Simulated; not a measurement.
# ThAs: finding the volume of zero pressure

One table from this session's results is given with a row withheld; the runs are named, their logs left out.

Computed with an electronic-structure code (DFT PBEsol, scalar-relativistic, plane waves, PAW, unless a step's input says otherwise).

### The starting structure

It takes space group F-43m (No. 216, cubic). Conventional cell: a = 7.047 Å, b = 7.047 Å, c = 7.047 Å, α = 90.00°, β = 90.00°, γ = 90.00°. Around Th (site symmetry -43m) lie 4 As at 3.05 Å. Around As (site symmetry -43m) lie 4 Th at 3.05 Å.

Structure file:

```xyz
2
Lattice="0.0000 3.5237 3.5237 3.5237 0.0000 3.5237 3.5237 3.5237 0.0000" Properties=species:S:1:pos:R:3 pbc="T T T"
Th    0.0000    0.0000    0.0000
As    1.7619    1.7619    1.7619
```

Set-up of the first run:

File input.yaml:

```yaml
crystal:
  lattice:
    - [0.0, 3.5237494483, 3.5237494483]
    - [3.5237494483, 0.0, 3.5237494483]
    - [3.5237494483, 3.5237494483, 0.0]
  atoms:
    - { symbol: Th, position: [0.0, 0.0, 0.0] }
    - { symbol: As, position: [0.25, 0.25, 0.25] }
basis:
  ecutwfc: 420
kpoints:
  mp_grid: { grid: [6, 6, 6] }
hamiltonian:
  xc: pbesol
scf:
  occupations: { method: gaussian, width: 0.1 }
output:
  forces: true
  stress: true
  eigenvalues: true
```

Launch:

```
$ dft run input.yaml --threads 2 --pin off --max-ram 4096MiB --backend cpu --events-out ev --progress --plain --runs-dir out
```

Among the steps run: Coarse mesh, 43.75 Å³/atom; Coarse mesh, 41.57 Å³/atom; Coarse mesh, 39.49 Å³/atom; Coarse mesh, 37.51 Å³/atom; Coarse mesh, 35.64 Å³/atom; Coarse mesh, 35.19 Å³/atom; Fine mesh, 35.19 Å³/atom; Fine mesh, 35.05 Å³/atom; Fine mesh, 35.17 Å³/atom.

One table of the session follows, with a row left open; its other results are not shown here.

It belongs to the step «Pressure against volume». 

| mesh | volume (Å³/atom) | pressure (GPa) |
| --- | --- | --- |
| 6×6×6 | 43.754 | ? |
| 6×6×6 | 41.566 | -7.70 |
| 6×6×6 | 39.488 | -5.94 |
| 6×6×6 | 37.513 | -3.67 |
| 6×6×6 | 35.638 | -0.81 |
| 6×6×6 | 35.190 | -0.01 |
| 12×12×12 | 35.190 | -0.04 |
| 12×12×12 | 35.050 | 0.22 |
| 12×12×12 | 35.169 | 0.00 |

**Question.** Estimate the row for 6×6×6, 43.754.

**Answer.** pressure (GPa): -9.04. In the column «pressure (GPa)» it is the lowest.

Cost: 9 timed runs behind this (PBEsol single point; inputs of 2 atoms) took 1.5 to 5.8 s of wall time each (median 2.1 s), on 2 threads of Intel Xeon Platinum 8259CL (Skylake/Cascade Lake). The hosts were shared with other jobs. The program was a development build.
